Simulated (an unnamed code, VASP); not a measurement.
WS2: VASP beside the unnamed code

The input INCAR:

```
PREC = Accurate
ENCUT = 520
EDIFF = 1E-6
ISMEAR = 0
SIGMA = 0.04
LREAL = F
LASPH = T
NELM = 100
ALGO = Fast
ISIF = 2
LWAVE = F
LCHARG = F
LDIPOL = T
IDIPOL = 3
DIPOL = 0.5 0.5 0.380
GGA = PS
IVDW = 12
NBANDS = 20
```

File KPOINTS:

```
Automatic mesh
0
Gamma
  12 12 1
```

Contents of POSCAR:

```
WS2
1.0
    3.1756095911      0.0000000000      0.0000000000
   -1.5878047956      2.7501585784      0.0000000000
    0.0000000000      0.0000000000     24.5400000000
S W
2 1
Direct
    0.6666666667      0.3333333333      0.3169680291
    0.6666666667      0.3333333333      0.4433487749
    0.3333333333      0.6666666667      0.3802853852
```

Input for the unnamed code:

```yaml
crystal:
  lattice:
    - [3.1756095911, 0.0, 0.0]
    - [-1.5878047956, 2.7501585784, 0.0]
    - [0.0, 0.0, 24.54]
  atoms:
    - { symbol: S, position: [0.6666666667, 0.3333333333, 0.3169680291] }
    - { symbol: W, position: [0.3333333333, 0.6666666667, 0.3802853852] }
    - { symbol: S, position: [0.6666666667, 0.3333333333, 0.4433487749] }
basis:
  ecutwfc: 420
kpoints:
  mp_grid: { grid: [12, 12, 1] }
hamiltonian:
  xc: pbesol
  dispersion: d3bj
scf:
  occupations: { method: gaussian, width: 0.04 }
  n_extra_bands: 7
  max_iter: 160
output:
  forces: true
  eigenvalues: true
  write_density: true
  write_potential: true
  elf: true
  volumetric_format: npy
efield:
  axis: 3
  dipole_correction: true
```

Alike in both runs: task single point; functional PBEsol; dispersion D3(BJ); k mesh 12 × 12 × 1; occupations gaussian, width 0.04 eV; no spin polarisation.

|  | VASP | unnamed code |
| --- | --- | --- |
| version | VASP 6.6.1 | unnamed code |
| potentials or method | VASP PAW PBE potentials, release 64 (S, W_sv) | scalar-relativistic, plane waves, PAW |
| plane-wave cutoff (eV) | 520 | 420 |
| valence electrons in the cell | 26 | 26 |

The unnamed code gave:

* gap on the k mesh at the Fermi level (eV): 1.76
* least direct gap on the mesh (eV): 1.79
* rms of the force components (eV/Å): 0.051

Which values does VASP return?

gap on the k mesh at the Fermi level (eV): 1.77; least direct gap on the mesh (eV): 1.79; rms of the force components (eV/Å): 0.057.

The functional is the same, so the differences come from potentials, cutoffs and numerics.

Caveats: the PAW data sets were made with another functional, which shifts forces and pressure a little (VASP); spin-orbit coupling is left out, which moves the levels of the heavy elements.

Run times:

- unnamed code: 2.8 s of wall time on 2 threads of an AMD EPYC 9R45 (Zen 5), started by `dft run input.yaml --threads 2 --pin off --max-ram 5120MiB --backend cpu --events-out ev --progress --plain --runs-dir out`.

Each run was timed once on a host shared with other jobs, which can slow it. A time includes anything else that the run computed. The unnamed code was a development build. These times show the scale of the cost.
